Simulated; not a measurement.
# A free layer of SrI2

One table from this session's results is given with a row withheld; the runs are named, their logs left out.

Computed with an electronic-structure code (DFT PBE+D3(BJ), scalar-relativistic, plane waves, PAW, unless a step's input says otherwise).

### The structure to begin with

Symmetry: P-6m2, No. 187, hexagonal system. The conventional cell has a = 4.528 Å, b = 4.528 Å, c = 32.000 Å, α = 90.00°, β = 90.00°, γ = 120.00°. Sr (site symmetry -6m2) has 6 I at 3.30 Å as nearest neighbours. Around I (site symmetry 3m) lie 3 Sr at 3.30 Å.

As a file:

```xyz
3
Lattice="4.5284 0.0000 0.0000 -2.2642 3.9217 0.0000 0.0000 0.0000 32.0000" Properties=species:S:1:pos:R:3 pbc="T T T"
Sr    0.0000    0.0000   16.0000
I     0.0000    2.6145   18.0144
I     0.0000    2.6145   13.9856
```

This is the layer as relaxed in an earlier run (-18575.5031 eV a cell), gap on the mesh 3.66 eV, ionisation potential 6.92 eV, electron affinity 3.26 eV.

The first run:

Input file input.yaml:

```yaml
crystal:
  lattice:
    - [4.6190093034, 0.0, 0.0]
    - [-2.3095046517, 4.0001793971, 0.0]
    - [0.0, 0.0, 32.0]
  atoms:
    - { symbol: Sr, position: [0.0, 0.0, 0.5] }
    - { symbol: I, position: [0.3333333333, 0.6666666667, 0.5629488594] }
    - { symbol: I, position: [0.3333333333, 0.6666666667, 0.4370511406] }
  periodic: [true, true, false]
basis:
  ecutwfc: 420
kpoints:
  mp_grid: { grid: [6, 6, 1] }
  band_path:
    path:
      - [0, 0, 0]
      - [0.5, 0, 0]
      - [0.333333333333, 0.333333333333, 0]
      - [0, 0, 0]
    npoints: 8
hamiltonian:
  xc: pbe
  dispersion: d3bj
scf:
  occupations: { method: gaussian, width: 0.02 }
output:
  forces: true
  stress: true
  eigenvalues: true
relax:
  adjacent_minimum: "off"
  f_tol: 0.01
  max_steps: 40
```

Steps of the session up to this table: +2 % Biaxial strain; Biaxial strain: -2 %; Biaxial strain: +4 %; Biaxial strain: -4 %; Biaxial strain: +7 %.

One table of the session follows, with a row left open; its other results are not shown here.

It belongs to the step «The sheet under biaxial strain». 

```
strain (%)  energy (meV/cell)  thickness (Å)
        -4               54.4          4.139
        -2               13.5          4.082
         0                0.0          4.029
        +2               11.1          3.979
        +4                  ?              ?
        +7              131.9          3.874
```

Estimate the missing values for strain (%) = +4.

Worked estimate for «energy (meV/cell)». A straight line through the neighbours (2, 11.1) and (7, 131.9) gives 11.1 + (131.9 − 11.1) × (4 − 2) / (7 − 2) = 59.4; a parabola fitted to 3 rows on both sides gives 43.5.

As computed: energy (meV/cell): 44.5; thickness (Å): 3.934. In «energy (meV/cell)» the line misses by +14.9 and the parabola by -1.0.

Limits of these values: Warnings in the runs' records: stress scf threshold loose, k point list ram cut.

Timing: 8 of the runs behind this (inputs of 3 atoms) took 36 to 97 s of wall time each (median 65 s), on one thread (processor not recorded). Of these: PBE+D3(BJ) cell relaxation, 36 s; PBE+D3(BJ) relaxation (5 runs), 56 to 74 s each; PBE+D3(BJ) single point, 97 s. The times give a sense of scale, and aren't a controlled comparison. The program was a development build.
